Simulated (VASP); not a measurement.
Write the native input for VASP 6.6.1 that does the following.

```yaml
Task: relaxation of cell and atoms
Functional: PBE
Dispersion: D3(BJ)
Potentials_or_basis: VASP PAW PBE potentials, release 64 (Pt, Se)
Cutoff: 600 eV
k_mesh: 12 × 12 × 1
Occupations: gaussian, width 0.03 eV
Spin: no spin polarisation
Further_INCAR_settings: ALGO = Normal; EDIFF = 1e-07; IBRION = 2; EDIFFG = -0.005; NSW = 90; ISIF = 3
```

The structure of PtSe2 lies in POSCAR:

```
PtSe2                                   
1.0
    3.5843558710      0.0000000000      0.0000000000
   -1.7921779355      3.1041432402      0.0000000000
    0.0000000000      0.0000000000     21.1145639800
  Pt              Se            
     1     2
Direct
     0.0000000000000000    0.0000000000000000    0.5000000000000000
     0.3333333300000021    0.6666666699999979    0.5706239196034488
     0.3333333300000021    0.6666666699999979    0.4293760803965511
```

The cell was built by a generator and needn't be a form met in nature.

These files were run (other wordings do the same):

INCAR

```
PREC = Accurate
ENCUT = 600
EDIFF = 1E-7
ISMEAR = 0
SIGMA = 0.03
LREAL = False
LASPH = True
NELM = 80
ALGO = Normal
ISIF = 3
LWAVE = False
LCHARG = False
GGA = PE
IVDW = 12
IBRION = 2
NSW = 90
EDIFFG = -0.005
LATTICE_CONSTRAINTS = .TRUE. .TRUE. .FALSE.
KPAR = 4
```

KPOINTS

```
regular mesh
0
Gamma
  12 12 1
```

Potentials or basis: VASP PAW PBE potentials, release 64 (Pt, Se).

Command:

```bash
$ cat potpaw_PBE.64/Pt/POTCAR potpaw_PBE.64/Se/POTCAR > POTCAR
$ mpirun -np 4 vasp_std > vasp.out
```

Results of the run:

```json
{
 "Relaxed volume": "78.36 Å³/atom",
 "Relaxed cell": "a = 3.586 Å, b = 3.586 Å, c = 21.115 Å, α = 90.00°, β = 90.00°, γ = 120.00°",
 "Space group after relaxing (to 0.05 Å)": "P-6m2 (No. 187)",
 "Energy gained by relaxing": "0.0 meV/atom",
 "Ionic steps": "6",
 "Largest force after relaxing": "0.004 eV/Å",
 "Band gap on the k mesh": "none (metal or under the smearing width)",
 "Dispersion energy per atom": "-0.309 eV"
}
```

It took 3.4 min on 4 MPI ranks on Intel(R) Xeon(R) Platinum 8488C (Sapphire Rapids), with other jobs on the host, peak memory 0.49 GiB a rank.
